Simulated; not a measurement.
## NiO2 (CdI2-type structure)

Computed with an electronic-structure code (plane waves, PAW, 420 eV cutoff): PBE+U (U_eff = 6.2 eV on Ni 3d), scalar-relativistic, collinear spin, 10×10×6 k-mesh, Gaussian smearing of 0.05 eV; PAW files: the program's generated set soft_2.

```
CELL_PARAMETERS angstrom
2.81537 0.00000 0.00000
-1.40769 2.43818 0.00000
0.00000 0.00000 5.47928
ATOMIC_POSITIONS crystal
Ni 0.00000 0.00000 0.00000
O 0.33333 0.66667 0.17436
O 0.66667 0.33333 0.82564
```

This is a trial structure; measured cells of the compound in the Crystallography Open Database are in space group C2/m.

Magnetic state: non-magnetic, site spin moments none.

Which orbitals make up the states within about 0.6 eV of each band edge?

Valence edge: O 2p 93 %. Conduction edge: O 2p 53 %, Ni 3d 44 %. Shares are among the projected shells; the gap is 1.71 eV.

Density of states (tetrahedra, averaged over 0.4 eV; states/eV per cell of 3 atoms; energy in eV from the Fermi level):

```csv
E (eV),DOS
-7.65,0.57
-7.25,1.56
-6.85,2.40
-6.45,1.89
-6.05,2.56
-5.65,1.99
-5.25,4.37
-4.85,2.85
-4.45,4.87
-4.05,2.00
-3.65,1.86
-3.25,2.17
-2.85,2.27
-2.45,2.34
-2.05,3.75
-1.65,3.25
-1.25,3.21
-0.85,1.11
-0.45,0.00
-0.05,0.00
0.35,0.00
0.75,0.15
1.15,4.26
1.55,3.35
1.95,2.24
2.35,0.00
2.75,0.00
3.15,0.00
3.55,0.00
3.95,0.00
4.35,0.00
4.75,0.00
5.15,0.00
5.55,0.00
5.95,0.00
```

The structure is built of weakly bound layers, and this functional has no dispersion term, so their spacing and all that hangs on it (volume, the soft elastic constants, low modes, dielectric constants) are poorly given.

Run time: the run behind this (3 atoms in its input, 2 SCF iterations) took 23 s of wall time on 2 threads of Arm Neoverse V2, with a peak memory of 0.52 GiB. Launch command: `dft run input.yaml --threads 2 --pin off --max-ram 2662MiB --backend cpu --events-out ev --progress --plain --runs-dir out`. The host was shared, and the program was a development build.
